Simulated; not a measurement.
# Structures of KNi3: which is lowest?

Plane-wave DFT with scalar-relativistic PAW potentials, cutoff 420 eV, Γ-centred meshes chosen by cell and gap, Gaussian smearing with energies taken to zero width. Every cell was relaxed (cell and atoms) in a run of its own, within the symmetry of its start. Functional: PBE.

Relaxed structures (starts from databases or built by putting these elements on another compound's sites):
A. Pm-3m, 4 atoms in the computed cell, a = 3.953 Å; sites (symmetry × multiplicity) K m-3m × 1, Ni 4/mm.m × 3; start: built
B. Fm-3m, 4 atoms in the computed cell, a = 6.254 Å; sites (symmetry × multiplicity) K m-3m × 4, Ni -43m × 8 + m-3m × 4; start: built

**Question.** Rank them by energy. Could pressure change the order?

**Answer.**
| structure | group | E − E(lowest) (meV/atom) | V (Å³/atom) | gap on mesh (eV) |
| --- | --- | --- | --- | --- |
| A | Pm-3m | 0.0 | 15.44 | 0.00 |
| B | Fm-3m | 19.3 | 15.29 | 0.00 |

A is lowest, 19 meV/atom under B. The two lowest differ in volume by under 3 %, too little for a first-order estimate of what pressure does to that pair (other pairs aren't weighed here); with rigid cells even 3 % in favour of the higher one would need about 7 GPa. Other structures may lie lower than all of these, and vibrations aren't counted.

Magnetic cells started from one order each; another order can shift an energy by tens of meV per atom.

Of two timed runs behind this (PBE cell relaxation; inputs of 4 atoms), the shorter needed 2.1 min of wall time and the longer 2.9 min, on one thread of Arm Neoverse V2. Launch command: `dft run input.yaml --threads 1 --pin off --max-ram 2560MiB --backend cpu --events-out ev --progress --plain --runs-dir out`. The hosts were shared, so the times are rough. The program was a development build.
